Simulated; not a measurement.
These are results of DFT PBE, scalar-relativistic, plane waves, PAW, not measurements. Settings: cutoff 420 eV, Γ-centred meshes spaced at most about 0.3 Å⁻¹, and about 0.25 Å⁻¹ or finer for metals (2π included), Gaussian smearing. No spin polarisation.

Temperature and zero-point effects are left out.

Two forms of In2Sb3O were relaxed alike.

A.

```cif
data_structure
_symmetry_space_group_name_H-M 'P-3m1'
_symmetry_Int_Tables_number 164
_cell_length_a 4.3810
_cell_length_b 4.3810
_cell_length_c 11.1857
_cell_angle_alpha 90.000
_cell_angle_beta 90.000
_cell_angle_gamma 120.000
_cell_volume 185.92
loop_
_atom_site_label
_atom_site_type_symbol
_atom_site_symmetry_multiplicity
_atom_site_Wyckoff_symbol
_atom_site_fract_x
_atom_site_fract_y
_atom_site_fract_z
_atom_site_occupancy
In1 In 2 c 0.00000 0.00000 0.17827 1
Sb1 Sb 2 d 0.66667 0.33333 0.66857 1
Sb2 Sb 1 b 0.00000 0.00000 0.50000 1
O1 O 1 a 0.00000 0.00000 0.00000 1
```

B.

```cif
data_structure
_symmetry_space_group_name_H-M 'P4mm'
_symmetry_Int_Tables_number 99
_cell_length_a 4.6142
_cell_length_b 4.6142
_cell_length_c 7.4905
_cell_angle_alpha 90.000
_cell_angle_beta 90.000
_cell_angle_gamma 90.000
_cell_volume 159.48
loop_
_atom_site_label
_atom_site_type_symbol
_atom_site_symmetry_multiplicity
_atom_site_Wyckoff_symbol
_atom_site_fract_x
_atom_site_fract_y
_atom_site_fract_z
_atom_site_occupancy
In1 In 2 c 0.50000 0.00000 0.84675 1
Sb1 Sb 2 c 0.50000 0.00000 0.24148 1
Sb2 Sb 1 a 0.00000 0.00000 0.60104 1
O1 O 1 b 0.50000 0.50000 0.84291 1
```

Task: Which would you expect to be lower, and how large is the difference?

Result: A is lower, by 37 meV/atom. A has space group P-3m1 (No. 164), 31.0 Å³/atom and no gap on its mesh; B has space group P4mm (No. 99), 26.6 Å³/atom and no gap. Counting In or Sb atoms around O (for each partner element, those within 1.25 times its shortest distance or 1.15 times the sum of covalent radii, where it is the nearest in units of that sum or under 1.3), A has O 2 and B has O 4. In A, around In lie 1 O at 1.99 Å, 3 Sb at 3.05 Å and 1 Sb at 3.60 Å; around Sb on a site of symmetry 3m lie 3 In at 3.05 Å and 3 Sb at 3.15 Å; around O lie 2 In at 1.99 Å; 1 more site not described. In B, around In lie 2 O at 2.31 Å and 3 Sb at 2.95–2.96 Å; Sb on a site of symmetry 2mm is surrounded by 1 In at 2.96 Å, 4 Sb at 3.26 Å, 2 Sb at 3.55 Å and 2 O at 3.77 Å; around O lie 4 In at 2.31 Å and 8 Sb at 3.73–3.77 Å; 1 more site not described. Both come from invented guesses. The lowest form computed isn't among them: it has space group P-4m2 (No. 115), 26.3 Å³/atom and lies 38 meV/atom below the best shown.

No dispersion correction is applied, so the spacing and binding between layers, chains or molecules are poorly described (P4mm), and this can change margins and order among such cells. Spin–orbit coupling, which can matter for Sb, is left out. Cells relaxed within their symmetry can be saddle points. Some types were kept out of the candidates beforehand, so the set may lack a known form.
